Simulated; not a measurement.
Crystal: GdTe.

```
Gd Te
1.0
     6.25717    3.12858    3.12858
     3.12858    6.25717    3.12858
     3.12858    3.12858    6.25717
Gd Te
2 2
Direct
  0.25000 0.25000 0.25000
  0.75000 0.75000 0.75000
  0.00000 0.00000 0.00000
  0.50000 0.50000 0.50000
```

The cell comes from a database or a generator and needn't be the stable form of this composition.

The cell isn't the ideal one: another cell of the same crystal, with 4 atoms.

Base run:

- Program: an electronic-structure code
- Functional: r2SCAN
- Potentials or basis: built-in PAW
- Cutoff: 500 eV (not typed: the program's choice for these potentials)
- k mesh: 5 × 5 × 5
- Occupations: gaussian, width 0.05 eV
- Spin: collinear spin, ferrimagnetic start
- Starting moments: [7.0, -3.5, 0.0, 0.0] μB
- Hubbard terms: Gd f U = 7 eV

Its results: band gap on the k mesh none (metal or under the smearing width); pressure -0.6 GPa; net moment 0.00 μB per cell; site moments Gd +7.30, -7.30; Te -0.00 μB.

The run is repeated on the same cell with these changes: functional from r2SCAN to PBEsol; cutoff from 500 eV (not typed: the program's choice for these potentials) to 420 eV (not typed: the program's choice for these potentials); hubbard terms from Gd f U = 7 eV to Gd f U = 4 eV. What comes out?

Band gap on the k mesh none (metal or under the smearing width); pressure -3.6 GPa; net moment 0.00 μB per cell; site moments Gd +7.17, -7.17; Te +0.00 μB.

Several settings changed at once, so the effect can't be laid on one alone.

Caveats: the magnetic or orbital state may not be the lowest; spin-orbit coupling is left out, which moves the levels of the heavy elements; the PAW data sets come from PBE, with cores solved anew for the run's functional, which leaves a small shift of forces and pressure.

Wall times with 4 atoms in the input: PBEsol+U single point, 16 s; r2SCAN+U single point, 43 s. They ran on 2 threads of Arm Neoverse V1. Launch command: `dft run input.yaml --threads 2 --pin off --max-ram 5632MiB --backend cpu --events-out ev --progress --plain --runs-dir out`. Each time covers all that its run computed. The hosts were shared, and the program was a development build.
